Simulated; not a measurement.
CdCu₂Ge₂Se₄: reading a single point

```yaml
crystal:
  lattice:
    - [-0.01302, 6.06863, 0.02298]
    - [5.92632, -0.01302, -0.02184]
    - [2.97764, 3.00571, -5.79546]
  atoms:
    - { symbol: Ge, position: [0.51993, 0.53687, 0.99023] }
    - { symbol: Cu, position: [0.25754, 0.74883, 0.49515] }
    - { symbol: Cu, position: [0.75403, 0.25457, 0.50949] }
    - { symbol: Se, position: [0.42414, 0.42773, 0.69985] }
    - { symbol: Se, position: [0.58091, 0.13126, 0.27400] }
    - { symbol: Se, position: [0.85519, 0.90122, 0.70905] }
    - { symbol: Se, position: [0.13114, 0.56966, 0.28699] }
    - { symbol: Cd, position: [0.98733, 0.03918, 0.01623] }
    - { symbol: Ge, position: [0.04496, 0.47720, 0.02032] }
```

Single point with PBE, with U_eff = 6.73 eV on Cu d, V = 0.88 eV between Cu d and Se p within 2.697 Å (all-electron-ortho-atomic projectors), collinear spin. Cutoff 420 eV, PAW datasets, 4×4×3 (shifted by 0.5, 0, 0.5 steps) k mesh, fermi-dirac filling (width 0.0293 eV).

The state carries no moments; the state need not be the lowest.

Q: Describe some of the short contacts.

A: Cu–Se at 2.25 Å: least valence density 0.59 e/Å³ and ELF 0.26 there. Ge–Se at 2.41 Å: least valence density 0.55 e/Å³ and ELF 0.61 there. Se–Cd at 2.62 Å: least valence density 0.39 e/Å³ and ELF 0.28 there. These are pseudo-fields; inside the PAW spheres they differ from the all-electron ones.

Q: What does the stress say?

A: The pressure is 6.7 GPa (compression positive), so with the atoms held at these fractions the cell would first expand; the forces are large, so a full relaxation may end otherwise. The principal stresses 4.9, 6.9, 8.2 GPa differ, so its shape would change too.

Q: Which atom feels the largest force, and which way?

A: The largest is on Se6: 2.07 eV/Å, components (-0.11, 2.06, -0.17). It makes 128° with the line to a nearest neighbour, Cu3 at 2.25 Å.

Q: What happens at the Fermi level?

A: It is a metal on this mesh, though the bands barely overlap, with about 3.5 states/eV a cell as the mean within 0.25 eV of the Fermi level, mostly Se p (46 %) and Ge p (27 %).

Origin: a cell with a point defect, so it need not be a known compound. Caveats: the input typed no starting moments; the k mesh is coarse if the cell is a metal; atoms or cell far from equilibrium.

It took 100 s on 2 threads of Intel(R) Xeon(R) Platinum 8488C (Sapphire Rapids), with other jobs on the host, peak memory 1.2 GiB, starting from a saved density. The time holds forces, stress, DOS, ELF.
